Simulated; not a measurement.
Computed with DFT PBE, scalar-relativistic, plane waves, PAW. All cells share a 420 eV cutoff and Γ-centred k meshes spaced about 0.3 Å⁻¹ or finer (0.25 for metals, 2π included). No spin polarisation.

All energies are static (0 K, no zero-point motion).

Compare these two cells of CaS, each relaxed at this level.

A.

```cif
data_structure
_symmetry_space_group_name_H-M 'P6_3/mmc'
_symmetry_Int_Tables_number 194
_cell_length_a 3.9389
_cell_length_b 3.9389
_cell_length_c 7.0087
_cell_angle_alpha 90.000
_cell_angle_beta 90.000
_cell_angle_gamma 120.000
_cell_volume 94.17
loop_
_atom_site_label
_atom_site_type_symbol
_atom_site_symmetry_multiplicity
_atom_site_Wyckoff_symbol
_atom_site_fract_x
_atom_site_fract_y
_atom_site_fract_z
_atom_site_occupancy
Ca1 Ca 2 d 0.33333 0.66667 0.75000 1
S1 S 2 a 0.00000 0.00000 0.50000 1
```

B.

```cif
data_structure
_symmetry_space_group_name_H-M 'P6_3/mmc'
_symmetry_Int_Tables_number 194
_cell_length_a 3.9713
_cell_length_b 3.9713
_cell_length_c 6.9206
_cell_angle_alpha 90.000
_cell_angle_beta 90.000
_cell_angle_gamma 120.000
_cell_volume 94.52
loop_
_atom_site_label
_atom_site_type_symbol
_atom_site_symmetry_multiplicity
_atom_site_Wyckoff_symbol
_atom_site_fract_x
_atom_site_fract_y
_atom_site_fract_z
_atom_site_occupancy
Ca1 Ca 2 a 0.00000 0.00000 0.00000 1
S1 S 2 d 0.66667 0.33333 0.25000 1
```

Problem. Which arrangement of the elements on these sites is preferred, and by what margin?

Solution. B is lower, by 51 meV/atom. The two share one framework of sites and differ in which element sits where. A has the anti-nickel arsenide type, space group P6_3/mmc (No. 194), 23.5 Å³/atom and a gap of 1.95 eV on its mesh; B has the nickel arsenide type, space group P6_3/mmc (No. 194), 23.6 Å³/atom and a gap of 2.57 eV. Counting S atoms around Ca (those within 1.25 times the shortest such distance or 1.15 times the sum of covalent radii), A and B both have Ca 6. Both come from invented guesses. The lowest form computed isn't among them: it has the rock salt type, space group Fm-3m (No. 225), 23.3 Å³/atom and lies 90 meV/atom below the best shown.

Kohn–Sham gaps at this level usually fall short of measured ones.

Wall-clock times, where recorded: PBE cell relaxation (6 runs, 2 to 4 atoms), 3.8 to 19 s each on one thread; PBE phonon run, 74 s on 3 threads. They ran on Arm Neoverse V2. Launch command of the longest: `dft run input.yaml --threads 3 --pin off --max-ram 7680MiB --backend cpu --events-out ev --progress --plain --runs-dir out`. The times give a sense of scale, and aren't a controlled comparison. The hosts were shared, so the times are rough. The program was a development build.
